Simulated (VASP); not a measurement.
Write the native input for VASP 6.6.1 that does the following.

```yaml
Task: relaxation of the atoms
Functional: PBE
Dispersion: D3(BJ)
Potentials_or_basis: VASP PAW PBE potentials, release 64 (Ge_d, Sn_d, H)
Cutoff: 520 eV
k_mesh: 9 × 9 × 1
Occupations: gaussian, width 0.02 eV
Spin: no spin polarisation
Dipole_correction: yes
Further_INCAR_settings: ALGO = Fast; EDIFF = 1e-06; IBRION = 2; EDIFFG = -0.01; NSW = 60
```

The structure of SnGeH2 lies in POSCAR:

```
SnGeH2
1.0
    4.1908952354      0.0000000000      0.0000000000
   -2.0954476177      3.6294217384      0.0000000000
    0.0000000000      0.0000000000     32.0000000000
Ge Sn H
1 1 2
Direct
    0.3333333333      0.6666666667      0.5122234139
    0.6666666667      0.3333333333      0.4876396366
    0.3333333333      0.6666666667      0.5607365158
    0.6666666667      0.3333333333      0.4334629338
```

The cell was built by a generator and needn't be a form met in nature.

The cell isn't the ideal one: biaxial strain -0.040, atoms relaxed.

These files were run (other wordings do the same):

INCAR

```
ALGO     = Fast           # electronic algorithm
DIPOL    = 0.5 0.5 0.499
EDIFF    = 1E-6           # SCF threshold, eV
EDIFFG   = -0.01          # ionic threshold
ENCUT    = 520            # plane-wave cutoff, eV
GGA      = PE             # functional
IBRION   = 2              # ionic algorithm
IDIPOL   = 3            
ISIF     = 2              # what is computed and relaxed
ISMEAR   = 0              # smearing method
IVDW     = 12             # dispersion correction
LASPH    = T              # aspherical terms in the spheres
LCHARG   = F              # write CHGCAR
LDIPOL   = T            
LREAL    = F              # projectors in reciprocal space
LWAVE    = F              # write WAVECAR
NELM     = 100            # most SCF steps
NSW      = 60             # ionic steps
PREC     = Accurate       # precision mode
SIGMA    = 0.02           # smearing width, eV
```

KPOINTS

```
k-points
0
Gamma
  9 9 1
```

Potentials or basis: VASP PAW PBE potentials, release 64 (Ge_d, Sn_d, H).

Launch:

```console
$ cat potpaw_PBE.64/Ge_d/POTCAR potpaw_PBE.64/Sn_d/POTCAR potpaw_PBE.64/H/POTCAR > POTCAR
$ mpirun -np 1 vasp_std > vasp.out
```

It gave:

```json
{
 "Energy gained by relaxing": "6.0 meV/atom",
 "Ionic steps": "10",
 "Largest force after relaxing": "0.007 eV/Å",
 "Band gap on the k mesh": "1.25 eV, direct",
 "Dispersion energy per atom": "-0.092 eV"
}
```

Caveat: spin-orbit coupling is left out, which moves the levels of the heavy elements.

Wall time 6.2 min on 1 thread of Intel(R) Xeon(R) 6975P-C (Granite Rapids), on a shared host, peak memory 0.68 GiB.
